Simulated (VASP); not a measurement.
# TiSi (I4_1/amd) in VASP: notebook

Runs on TiSi. Level: PBE. Tasks: relaxation of cell and atoms.

All numbers are computed with VASP 6.6.1; they aren't measurements. Logs are shortened: lines on timing, memory, paths and dates and some standing lists are left out, and cuts for length are marked.

## 1. Starting point

It takes space group I4_1/amd (No. 141, tetragonal). Conventional cell: a = 3.558 Å, b = 3.558 Å, c = 18.816 Å, α = 90.00°, β = 90.00°, γ = 90.00°. Ti (site symmetry 2mm) has 7 Si at 2.56 to 2.79 Å as nearest neighbours. Around Si (site symmetry 2mm) lie 2 Si at 2.37 Å and 5 Ti at 2.56 to 2.58 Å.

The cell was built by a generator and needn't be a form met in nature.

## 2. Relaxation of cell and atoms, PBE

File INCAR:

```
SYSTEM = TiSi
PREC = Accurate
ENCUT = 520
EDIFF = 1E-6
ISMEAR = 0
SIGMA = 0.1
LREAL = .FALSE.
LASPH = .TRUE.
NELM = 120
ALGO = Normal
ISIF = 3
LWAVE = .FALSE.
LCHARG = .FALSE.
GGA = PE
IBRION = 2
NSW = 90
EDIFFG = -0.01
KPAR = 8
```

File KPOINTS:

```
regular mesh
0
G
  12 12 12
  0 0 0
```

File POSCAR:

```
TiSi
1.0
   -1.7790000000      1.7790000000      9.4080000000
    1.7790000000     -1.7790000000      9.4080000000
    1.7790000000      1.7790000000     -9.4080000000
Ti Si
4 4
Direct
    0.9474383500      0.4474383500      0.5000000000
    0.8025616500      0.8025616500      0.0000000000
    0.5525616500      0.0525616500      0.5000000000
    0.1974383500      0.1974383500      0.0000000000
    0.0834396300      0.5834396300      0.5000000000
    0.6665603700      0.6665603700      0.0000000000
    0.4165603700      0.9165603700      0.5000000000
    0.3334396300      0.3334396300      0.0000000000
```

Potentials or basis: VASP PAW PBE potentials, release 64 (Ti_sv, Si).

The run is started by

```bash
cat potpaw_PBE.64/Ti_sv/POTCAR potpaw_PBE.64/Si/POTCAR > POTCAR
mpirun -np 8 vasp_std > vasp.out
```

OUTCAR:

```text
SYSTEM = TiSi
   PREC = Accurate
   ENCUT = 520
   EDIFF = 1E-6
   ISMEAR = 0
   LREAL = .FALSE.
   LASPH = .TRUE.
   NELM = 120
   ISIF = 3
   GGA = PE
   IBRION = 2
   NSW = 90
   EDIFFG = -0.01

 ion  position               nearest neighbor table
   1  0.947  0.447  0.500-   5 2.56   7 2.58   7 2.58   7 2.58   7 2.58   8 2.79   8 2.79
   2  0.803  0.803  0.000-   6 2.56   8 2.58   8 2.58   8 2.58   8 2.58   7 2.79   7 2.79
   3  0.553  0.053  0.500-   7 2.56   5 2.58   5 2.58   5 2.58   5 2.58   6 2.79   6 2.79
   4  0.197  0.197  0.000-   8 2.56   6 2.58   6 2.58   6 2.58   6 2.58   5 2.79   5 2.79
   5  0.083  0.583  0.500-   6 2.37   6 2.37   1 2.56   3 2.58   3 2.58   3 2.58   3 2.58   4 2.79
                             4 2.79
   6  0.667  0.667  0.000-   5 2.37   5 2.37   2 2.56   4 2.58   4 2.58   4 2.58   4 2.58   3 2.79
                             3 2.79
   7  0.417  0.917  0.500-   8 2.37   8 2.37   3 2.56   1 2.58   1 2.58   1 2.58   1 2.58   2 2.79
                             2 2.79
   8  0.333  0.333  0.000-   7 2.37   7 2.37   4 2.56   2 2.58   2 2.58   2 2.58   2 2.58   1 2.79
                             1 2.79

  LATTYP: Found a body centered tetragonal cell.
 ALAT       =     3.5580000000
 C/A-ratio  =     5.2883642496

  Lattice vectors:

 A1 = (  -1.7790000000,   1.7790000000,   9.4080000000)
 A2 = (   1.7790000000,  -1.7790000000,   9.4080000000)
 A3 = (   1.7790000000,   1.7790000000,  -9.4080000000)

Analysis of symmetry for initial positions (statically):
=====================================================================
 Subroutine PRICEL returns:
 Original cell was already a primitive cell.

 Routine SETGRP: Setting up the symmetry group for a
 body centered tetragonal supercell.

 Subroutine GETGRP returns: Found 16 space group operations
 (whereof  8 operations were pure point group operations)
 out of a pool of 16 trial point group operations.

The static configuration has the point symmetry D_2d.
 The point group associated with its full space group is D_4h.

Analysis of symmetry for dynamics (positions and initial velocities):
=====================================================================
 Subroutine PRICEL returns:
 Original cell was already a primitive cell.

 Routine SETGRP: Setting up the symmetry group for a
 body centered tetragonal supercell.

 Subroutine GETGRP returns: Found 16 space group operations
 (whereof  8 operations were pure point group operations)
 out of a pool of 16 trial point group operations.

The dynamic configuration has the point symmetry D_2d.
 The point group associated with its full space group is D_4h.

 Subroutine INISYM returns: Found 16 space group operations
 (whereof  8 operations are pure point group operations),
 and found     1 'primitive' translations

----------------------------------------------------------------------------------------

                                     Primitive cell

  volume of cell :     119.0993

  direct lattice vectors                    reciprocal lattice vectors
    -1.779000000  1.779000000  9.408000000     0.000000000  0.281056773  0.053146259
     1.779000000 -1.779000000  9.408000000     0.281056773  0.000000000  0.053146259
     1.779000000  1.779000000 -9.408000000     0.281056773  0.281056773  0.000000000

  length of vectors
     9.738590555  9.738590555  9.738590555     0.286037471  0.286037471  0.397474301

  position of ions in fractional coordinates (direct lattice)
     0.947438350  0.447438350  0.500000000
     0.802561650  0.802561650  0.000000000
     0.552561650  0.052561650  0.500000000
     0.197438350  0.197438350  0.000000000
     0.083439630  0.583439630  0.500000000
     0.666560370  0.666560370  0.000000000
     0.416560370  0.916560370  0.500000000
     0.333439630  0.333439630  0.000000000

  ion indices of the primitive-cell ions
   primitive index   ion index
                 1           1
                 2           2
                 3           3
                 4           4
                 5           5
                 6           6
                 7           7
                 8           8

----------------------------------------------------------------------------------------

 KPOINTS: regular mesh

Automatic generation of k-mesh.
 Grid dimensions read from file:
 generate k-points for:   12   12   12

 Generating k-lattice:

  Cartesian coordinates                     Fractional coordinates (reciprocal lattice)
     0.000000000  0.023421398  0.004428855     0.083333333 -0.000000000  0.000000000
     0.023421398  0.000000000  0.004428855    -0.000000000  0.083333333  0.000000000
     0.023421398  0.023421398  0.000000000     0.000000000  0.000000000  0.083333333

  Length of vectors
     0.023836456  0.023836456  0.033122858

  Shift w.r.t. Gamma in fractional coordinates (k-lattice)
     0.000000000  0.000000000  0.000000000

 Subroutine IBZKPT returns following result:
 ===========================================

 Found    163 irreducible k-points:

 Following reciprocal coordinates:
            Coordinates               Weight
  0.000000  0.000000  0.000000      1.000000
  0.083333 -0.000000  0.000000      8.000000
  0.166667 -0.000000  0.000000      8.000000
  0.250000 -0.000000  0.000000      8.000000
  0.333333 -0.000000  0.000000      8.000000
  0.416667  0.000000  0.000000      8.000000
[... 16 lines left out ...]
  0.500000  0.166667  0.000000     16.000000
 -0.416667  0.166667  0.000000     16.000000
 [... further k-points ...]
   k-points           NKPTS =    163   k-points in BZ     NKDIM =    163   number of bands    NBANDS=     38
   number of dos      NEDOS =    301   number of ions     NIONS =      8
   total plane-waves  NPLWV = 373248
   dimension x,y,z NGX =    72 NGY =   72 NGZ =   72
   dimension x,y,z NGXF=   144 NGYF=  144 NGZF=  144
   ions per type =               4   4
   NGX,Y,Z   is equivalent  to a cutoff of  12.29, 12.29, 12.29 a.u.
   NGXF,Y,Z  is equivalent  to a cutoff of  24.58, 24.58, 24.58 a.u.
 SYSTEM =  TiSi
   PREC   = accura    normal or accurate (medium, high low for compatibility)
   ISTART =      0    job   : 0-new  1-cont  2-samecut
   ICHARG =      2    charge: 1-file 2-atom 10-const
   ISPIN  =      1    spin polarized calculation?
   LNONCOLLINEAR =      F non collinear calculations
   LSORBIT =      F    spin-orbit coupling
   LASPH  =      T    aspherical Exc in radial PAW
   ENCUT  =  520.0 eV  38.22 Ry    6.18 a.u.  18.11 18.11 18.11*2*pi/ulx,y,z
   NELM   =    120;   NELMIN=  2; NELMDL= -5     # of ELM steps
   EDIFF  = 0.1E-05   stopping-criterion for ELM
   LREAL  =      F    real-space projection
   EDIFFG = -.1E-01   stopping-criterion for IOM
   NSW    =     90    number of steps for IOM
   IBRION =      2    ionic relax: 0-MD 1-quasi-New 2-CG
   NFREE  =      1    steps in history (QN), initial steepest desc. (CG)
   ISIF   =      3    stress and relaxation
   ISYM   =      2    0-nonsym 1-usesym 2-fastsym
   POTIM  = 0.5000    time-step for ionic-motion
   TEBEG  =    0.0;   TEEND  =   0.0 temperature during run
   PSTRESS=    0.0 pullay stress
   NELECT =      64.0000    total number of electrons
   NUPDOWN=      -1.0000    fix difference up-down
   EMIN   =  10.00;   EMAX   =-10.00  energy-range for DOS
   EFERMI =   0.00;   METHOD = LEGACY
   ISMEAR =     0;   SIGMA  =   0.10  broadening in eV -4-tet -1-fermi 0-gaus
   EFERMI_NEDOS =   21; number of points for ismear=-14 and -15
   IALGO  =     38    algorithm
   IMIX   =      4    mixing-type and parameters
     AMIX     =   0.40;   BMIX     =  1.00
     AMIX_MAG =   1.60;   BMIX_MAG =  1.00
  volume/ion in A,a.u.               =      14.89       100.47
  Fermi-wavevector in a.u.,A,eV,Ry     =   1.330960  2.515150 24.102112  1.771455
  Thomas-Fermi vector in A             =   2.460008
   LORBIT       =      0    0 simple, 1 ext, 2 COOP (PROOUT), +10 PAW based schemes
   GGA     = PE    functional components
   LHFCALC =     F    Hartree Fock is set to
   AEXX    =    0.0000 exact exchange contribution
   IVDW    =     0    specifies the selected vdW correction
   LEPSILON=     F    determine dielectric tensor
   LRPA    =     F    only Hartree local field effects (RPA)
 conjugate gradient relaxation of ions
 non-spin polarized calculation
 Gauss-broadening in eV      SIGMA  =   0.10
  energy-cutoff  :      520.00
  volume of cell :      119.10
 maximum number of plane-waves:      3243
   NGX = 37   NGY = 37   NGZ = 37

--------------------------------------- Ionic step        1  -------------------------------------------

 number of electron      63.9999997 magnetization

 Free energy of the ion-electron system (eV)
  ---------------------------------------------------
  ext. energy  EPLUGINS =         0.00000000
  ---------------------------------------------------
  free energy    TOTEN  =       -59.11572645 eV

  energy without entropy =      -59.09888644  energy(sigma->0) =      -59.10730645

------------------------ aborting loop because EDIFF is reached ----------------------------------------

  FORCE on cell =-STRESS in cart. coord.  units (eV):
  Direction    XX          YY          ZZ          XY          YZ          ZX
  --------------------------------------------------------------------------------------
  -------------------------------------------------------------------------------------
  Total        0.6080887      0.6080887      0.3652468      0.0000000     -0.0000000      0.0000000
  in kB        8.1802822      8.1802822      4.9134643      0.0000000     -0.0000000      0.0000000
  external PRESSURE =       7.0913429 kB  Pullay stress =       0.0000000 kB
[... 195 lines left out ...]
  energy  without entropy=      -59.1029408187  energy(sigma->0) =      -59.11135386

--------------------------------------- Ionic step        6  -------------------------------------------

 number of electron      64.0000002 magnetization

 Free energy of the ion-electron system (eV)
  ---------------------------------------------------
  ext. energy  EPLUGINS =         0.00000000
  ---------------------------------------------------
  free energy    TOTEN  =       -59.11998377 eV

  energy without entropy =      -59.10303948  energy(sigma->0) =      -59.11151162

 E-fermi :   9.7174     XC(G=0): -11.5829

 val. band max:        9.7173691957   @ k =  -0.0833  -0.3333   0.0833
 cond. band min:       9.7276528165   @ k =  -0.2500   0.2500   0.0833
 fundamental gap:      0.0102836209
 Fermi energy:         9.7174094021

 k-point     1 :       0.0000    0.0000    0.0000
  band No.  band energies     occupation
      1     -47.1740      2.00000
      2     -47.1622      2.00000
      3     -47.1496      2.00000
      4     -47.1379      2.00000
      5     -23.5283      2.00000
      6     -23.4691      2.00000
[... 973 lines left out ...]
     37      11.3514      0.00000
     38      11.4903      0.00000

 [... further k-points ...]
[... 5 lines left out ...]
  --------------------------------------------------------------------------------------
  -------------------------------------------------------------------------------------
  Total        0.0436113      0.0436113     -0.0351320      0.0000000      0.0000000      0.0000000
  in kB        0.5837086      0.5837086     -0.4702185      0.0000000      0.0000000      0.0000000
  external PRESSURE =       0.2323996 kB  Pullay stress =       0.0000000 kB
[... 23 lines left out ...]
  FREE ENERGIE OF THE ION-ELECTRON SYSTEM (eV)
  ---------------------------------------------------
  free  energy   TOTEN  =       -59.1199837715 eV

  energy  without entropy=      -59.1030394759  energy(sigma->0) =      -59.11151162

 reached required accuracy - stopping structural energy minimisation
```

Wall time 23 min (8 MPI ranks of Intel Xeon 6975P-C (Granite Rapids), shared host); peak memory 1.2 GiB.

Results:

```yaml
Free_energy: -59.1200 eV
Relaxed_volume: 14.96 Å³/atom
Relaxed_cell: a = 9.739 Å, b = 9.739 Å, c = 9.739 Å, α = 158.89°, β = 158.89°, γ = 30.02°
Space_group_after_relaxing_to_0.05_Å: I4_1/amd (No. 141)
Energy_gained_by_relaxing: 0.5 meV/atom
Ionic_steps: 6
Pressure_after_relaxing: 0.0 GPa
Largest_force_after_relaxing: 0.005 eV/Å
Band_gap_on_the_k_mesh: none (metal or under the smearing width)
```

Forces on the atoms (eV/Å):
```
Ti   0.000  0.000 -0.001
Ti   0.000  0.000  0.001
Ti   0.000  0.000  0.001
Ti   0.000  0.000 -0.001
Si   0.000  0.000  0.005
Si   0.000  0.000 -0.005
Si   0.000  0.000 -0.005
Si   0.000  0.000  0.005
```

Stress tensor (GPa, compression positive):
```
 0.06  0.00  0.00
 0.00  0.06  0.00
 0.00  0.00 -0.05
```

The path:
| step | energy change (eV) | largest force (eV/Å) | pressure (GPa) | volume (Å³) |
| --- | --- | --- | --- | --- |
| 1 | 0.0000 | 0.1006 | 0.71 | 119.10 |
| 2 | -0.0019 | 0.0604 | -0.67 | 120.24 |
| 3 | -0.0025 | 0.0555 | -0.22 | 119.86 |
| 4 | -0.0037 | 0.0440 | -0.09 | 119.76 |
| 5 | -0.0040 | 0.0341 | 0.04 | 119.66 |
| 6 | -0.0043 | 0.0051 | 0.02 | 119.71 |

Final structure:
```
CELL_PARAMETERS angstrom
-1.78363 1.78363 9.40680
1.78363 -1.78363 9.40680
1.78363 1.78363 -9.40680
ATOMIC_POSITIONS crystal
Ti 0.94692 0.44692 0.50000
Ti 0.80308 0.80308 0.00000
Ti 0.55308 0.05308 0.50000
Ti 0.19692 0.19692 0.00000
Si 0.08295 0.58295 0.50000
Si 0.66705 0.66705 0.00000
Si 0.41705 0.91705 0.50000
Si 0.33295 0.33295 0.00000
```

Levels at points of the mesh, in eV from the Fermi level:
| k point | band 28 | band 29 | band 30 | band 31 | band 32 | band 33 | band 34 | band 35 | band 36 | band 37 |
| --- | --- | --- | --- | --- | --- | --- | --- | --- | --- | --- |
| (0.00, 0.00, 0.00) | -1.79 | -1.19 | -0.83 | 0.18 | 0.33 | 0.33 | 0.63 | 0.64 | 0.75 | 0.75 |
| (0.50, 0.00, 0.00) | -1.88 | -1.51 | -1.39 | -0.97 | -0.14 | 0.09 | 0.37 | 0.85 | 1.30 | 1.67 |
| (0.50, 0.50, 0.00) | -3.34 | -1.54 | -1.54 | -1.31 | -1.31 | 1.47 | 1.47 | 1.53 | 1.53 | 2.03 |
| (0.50, 0.50, 0.50) | -1.92 | -1.04 | -1.04 | 0.33 | 0.33 | 0.49 | 0.49 | 0.54 | 0.54 | 1.07 |

(Part 1 of 2 ends here.)
